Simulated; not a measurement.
**N started on an O site in wurtzite ZnO, 96 atoms, charge 0**

All numbers below come from DFT, PBEsol, PAW, plane waves.

Command:

```sh
dft run in.yaml --threads 8 --pin off --max-ram 118750MiB --runs-dir r --events-out ev --progress --plain --backend cuda --devices 0,
```

The input less its lattice and atoms (starting moments on atoms near the defect: 1 μB in all):

```yaml
crystal:
  symmetry: { detect: false }
kpoints:
  mp_grid: { grid: [1, 1, 1], shift: [0.25, 0.25, 0.25] }
hamiltonian:
  xc: pbesol
magnetization:
  spin_polarized: true
scf:
  occupations: { method: fermi_dirac, width: 0.01 }
relax:
  f_tol: 0.03
  max_steps: 80
  escape_saddle: false
  adjacent_minimum: "off"
output:
  forces: true
  eigenvalues: true
  populations: true
```

Start:

```
Zn O N
1.0
     9.68977    0.00000    0.00000
     0.00000   11.18878    0.00000
     0.00000    0.00000   10.42904
Zn O N
48 47 1
Direct
  0.16987 0.08408 0.24774
  0.16557 0.08552 0.74551
  0.99900 0.33397 0.24716
  0.99840 0.33292 0.75027
  0.50024 0.08172 0.25066
  0.49736 0.08531 0.74937
  0.33275 0.33370 0.24974
  0.33559 0.33505 0.74986
  0.16675 0.58395 0.24951
  0.17205 0.58252 0.74626
  0.99918 0.83407 0.25119
  0.00198 0.83685 0.75042
  0.83445 0.08312 0.25069
  0.83276 0.08350 0.75034
  0.66856 0.33189 0.24973
  0.66865 0.33302 0.74940
  0.49723 0.58100 0.25042
  0.49713 0.58582 0.74929
  0.33170 0.83453 0.25090
  0.33141 0.83045 0.74824
  0.83333 0.58216 0.24852
  0.83342 0.58032 0.74531
  0.66719 0.83279 0.24612
  0.67038 0.83379 0.74893
  0.00146 0.16171 0.49418
  0.99896 0.16568 0.99884
  0.33253 0.16644 0.50248
  0.33642 0.16503 0.99706
  0.16861 0.41686 0.50091
  0.16645 0.41732 0.99903
  0.99913 0.66707 0.50074
  0.99917 0.66862 0.00001
  0.66939 0.16950 0.50042
  0.66798 0.16600 0.99717
  0.50053 0.41896 0.50007
  0.49780 0.41616 0.99868
  0.33690 0.66449 0.49836
  0.33436 0.66656 0.99786
  0.16403 0.91535 0.49778
  0.16891 0.91400 0.00528
  0.83580 0.41793 0.50010
  0.83338 0.41673 0.99983
  0.67099 0.66334 0.49753
  0.66386 0.66851 0.00105
  0.50324 0.91324 0.49995
  0.50203 0.91606 0.00225
  0.83720 0.91651 0.50089
  0.83133 0.91720 0.99945
  0.99525 0.16960 0.18933
  0.99884 0.16603 0.68868
  0.33026 0.16911 0.18999
  0.32993 0.16774 0.68761
  0.16473 0.41449 0.18952
  0.16752 0.41511 0.69134
  0.99850 0.66905 0.18904
  0.00321 0.66581 0.68960
  0.66530 0.16561 0.19357
  0.66578 0.16478 0.69000
  0.50192 0.41691 0.18862
  0.49958 0.41636 0.68849
  0.33310 0.66467 0.18580
  0.33300 0.66970 0.68668
  0.16511 0.91652 0.18973
  0.16723 0.91324 0.68940
  0.83528 0.41929 0.18776
  0.83235 0.41395 0.68375
  0.66501 0.66807 0.18679
  0.66782 0.66635 0.68877
  0.49839 0.91485 0.19161
  0.50178 0.91878 0.68836
  0.83559 0.91610 0.19276
  0.83540 0.91694 0.68636
  0.16906 0.08136 0.43838
  0.16836 0.08467 0.93844
  0.99957 0.33443 0.43390
  0.99870 0.33402 0.93926
  0.49984 0.08290 0.44019
  0.50275 0.08179 0.93928
  0.33632 0.33337 0.43876
  0.32967 0.33274 0.93487
  0.16339 0.58222 0.43855
  0.16870 0.58303 0.93838
  0.99455 0.83415 0.43735
  0.99772 0.83536 0.93777
  0.83430 0.08479 0.43758
  0.83609 0.08303 0.94139
  0.66539 0.33388 0.43599
  0.66129 0.33311 0.94020
  0.49834 0.57877 0.94048
  0.33119 0.83406 0.43840
  0.33149 0.83374 0.93854
  0.83459 0.58320 0.43917
  0.83556 0.58266 0.93874
  0.66552 0.83509 0.43688
  0.66476 0.83385 0.94004
  0.49735 0.58465 0.43640
```

Steps:

```tsv
step	energy less the first (eV)	largest force component (eV/Å)
start	0.000	1.035
1	-0.380	0.755
2	-0.677	0.180
3	-0.687	0.145
4	-0.693	0.010
```

End:

```xyz
96
Lattice="9.6898 0.0000 0.0000 0.0000 11.1888 0.0000 0.0000 0.0000 10.4290" Properties=species:S:1:pos:R:3 pbc="T T T"
Zn    1.6184    0.9273    2.6017
Zn    1.6140    0.9300    7.8218
Zn    9.6850    3.7311    2.6000
Zn    9.6830    3.7337    7.8153
Zn    4.8462    0.9259    2.5996
Zn    4.8488    0.9317    7.8183
Zn    3.2366    3.7305    2.5945
Zn    3.2189    3.7262    7.8122
Zn    1.6248    6.5310    2.5993
Zn    1.6091    6.5203    7.8238
Zn    0.0020    9.3225    2.5996
Zn    0.0065    9.3242    7.8215
Zn    8.0745    0.9333    2.6005
Zn    8.0771    0.9403    7.8196
Zn    6.4416    3.7387    2.5955
Zn    6.4581    3.7328    7.8059
Zn    4.8482    6.5113    2.6488
Zn    4.8584    6.5291    7.7765
Zn    3.2389    9.3007    2.6008
Zn    3.2405    9.3292    7.8226
Zn    8.0609    6.5341    2.5979
Zn    8.0754    6.5282    7.8046
Zn    6.4673    9.3043    2.5980
Zn    6.4708    9.3292    7.8078
Zn    0.0063    1.8698    5.2095
Zn    0.0011    1.8656   10.4257
Zn    3.2271    1.8449    5.2142
Zn    3.2307    1.8632   10.4236
Zn    1.6062    4.6635    5.1990
Zn    1.6123    4.6594   10.4289
Zn    9.6829    7.4658    5.2105
Zn    9.6882    7.4559   10.4270
Zn    6.4502    1.8740    5.2049
Zn    6.4594    1.8689   10.4254
Zn    4.7898    4.6958    5.1943
Zn    4.8416    4.6657   10.3935
Zn    3.2549    7.4152    5.2326
Zn    3.2428    7.4494   10.4044
Zn    1.6306   10.2392    5.2127
Zn    1.6208   10.2508    0.0013
Zn    8.0527    4.6735    5.1947
Zn    8.0706    4.6641   10.4248
Zn    6.4088    7.4603    5.1745
Zn    6.4589    7.4572   10.3968
Zn    4.8584   10.2413    5.2017
Zn    4.8524   10.2541    0.0006
Zn    8.0939   10.2746    5.2125
Zn    8.0767   10.2566   10.4236
O     0.0048    1.8628    1.9741
O     0.0048    1.8672    7.1848
O     3.2322    1.8595    1.9707
O     3.2301    1.8577    7.1874
O     1.6138    4.6611    1.9767
O     1.6082    4.6616    7.1770
O     0.0033    7.4564    1.9750
O     0.0051    7.4637    7.1830
O     6.4598    1.8679    1.9747
O     6.4610    1.8649    7.1786
O     4.8394    4.6550    1.9286
O     4.8358    4.6472    7.1818
O     3.2411    7.4477    1.9460
O     3.2161    7.4656    7.2057
O     1.6278   10.2472    1.9791
O     1.6227   10.2554    7.1854
O     8.0690    4.6618    1.9741
O     8.0718    4.6623    7.1720
O     6.4624    7.4581    1.9311
O     6.4779    7.4740    7.1803
O     4.8506   10.2495    1.9778
O     4.8505   10.2593    7.1784
O     8.0807   10.2588    1.9712
O     8.0897   10.2672    7.1861
O     1.6116    0.9136    4.5798
O     1.6140    0.9271    9.7968
O     9.6715    3.7336    4.5775
O     9.6863    3.7287    9.7919
O     4.8443    0.9228    4.5777
O     4.8469    0.9312    9.7941
O     3.2041    3.6970    4.5738
O     3.2197    3.7236    9.7853
O     1.6082    6.5331    4.5792
O     1.6135    6.5229    9.7968
O     0.0106    9.3296    4.5771
O     0.0043    9.3232    9.7966
O     8.0729    0.9536    4.5777
O     8.0749    0.9352    9.7947
O     6.4225    3.7455    4.5783
O     6.4628    3.7269    9.7807
O     4.8488    6.5244    9.7555
O     3.2424    9.2913    4.5833
O     3.2361    9.3253    9.7966
O     8.0729    6.5422    4.5773
O     8.0821    6.5223    9.7811
O     6.4927    9.3468    4.5762
O     6.4641    9.3320    9.7837
N     4.8488    6.5254    4.5704
```

Self-consistency was reached.

Time: 17 s of wall time on one NVIDIA GB300 with 8 processor threads, on a host shared with other runs; peak host memory 2.4 GiB.

Question: How much energy did the relaxation gain, and which atom moved most?

Answer: 0.69 eV in 4 steps, from a start with small random displacements; atom 43 (Zn) moved 0.10 Å, the median atom 0.03 Å (drift of the whole cell removed).

The moment started at 1 μB and ended at 1.0 μB; no other spin state is shown. The one k point has no symmetry partners, which can distort the end along one axis.
